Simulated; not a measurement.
The calculation used DFT PBE, scalar-relativistic, plane waves, PAW. All cells share a 420 eV cutoff and Γ-centred k meshes spaced at most about 0.3 Å⁻¹ (about 0.25 or finer for metals, 2π included). No spin polarisation.

Each guess is relaxed in cell and atoms at zero pressure, on a coarse mesh first where it starts far from rest and then on a converged one. The steps can't lower the symmetry of the start, but it can rise. Energies are static (0 K, no zero-point motion).

Two unrelaxed guesses for La2Zr3O:

A.

```yaml
crystal:
  lattice:
    - [2.78034, 1.60523, 4.48127]
    - [-2.78034, 1.60523, 4.48127]
    - [0.00000, -3.21047, 4.48127]
  atoms:
    - { symbol: La, position: [0.62571, 0.62571, 0.62571] }
    - { symbol: La, position: [0.37429, 0.37429, 0.37429] }
    - { symbol: Zr, position: [0.00000, 0.50000, 0.00000] }
    - { symbol: Zr, position: [0.50000, 0.00000, 0.00000] }
    - { symbol: Zr, position: [0.00000, 0.00000, 0.50000] }
    - { symbol: O, position: [0.00000, 0.00000, 0.00000] }
```

B.

```yaml
crystal:
  lattice:
    - [4.15775, 0.00000, 0.00000]
    - [-2.07887, 3.60071, 0.00000]
    - [0.00000, 0.00000, 7.77113]
  atoms:
    - { symbol: La, position: [0.66667, 0.33333, 0.23545] }
    - { symbol: La, position: [0.66667, 0.33333, 0.76455] }
    - { symbol: Zr, position: [0.00000, 0.00000, 0.50000] }
    - { symbol: Zr, position: [0.33333, 0.66667, 0.00000] }
    - { symbol: Zr, position: [0.33333, 0.66667, 0.50000] }
    - { symbol: O, position: [0.00000, 0.00000, 0.00000] }
```

Question: Do they relax into the same structure? If not, which is lower?

Answer: No. A ends lower, by 214 meV/atom. A: R-3m at 20.0 Å³/atom → R-3m at 22.5 Å³/atom; B: P-6m2 at 19.4 Å³/atom → P-6m2 at 24.6 Å³/atom. Counting La or Zr atoms around O (for each partner element, those within 1.25 times its shortest distance or 1.15 times the sum of covalent radii, where it is the nearest in units of that sum or under 1.3), the end of A has O 6 and the end of B has O 9. End of A. Conventional cell: a = 6.472 Å, c = 11.146 Å. La is surrounded by 1 La at 2.82 Å, 3 Zr at 2.97 Å, 6 Zr at 3.53 Å, 3 O at 3.76 Å and 3 La at 3.84 Å; Zr is surrounded by 2 O at 2.63 Å, 2 La at 2.97 Å, 4 Zr at 3.24 Å and 4 La at 3.53 Å; O has 6 Zr at 2.63 Å. End of B. Conventional cell: a = 4.516 Å, c = 8.342 Å. Around La lie 9 Zr at 3.31–3.37 Å, 3 O at 3.31 Å, 2 La at 4.08–4.26 Å and 6 La at 4.52 Å; around Zr on its first site lie 3 Zr at 2.61 Å and 6 La at 3.37 Å; O is surrounded by 3 Zr at 2.61 Å and 6 La at 3.31 Å; 2 more sites not described.

Ends held by symmetry can be saddle points.
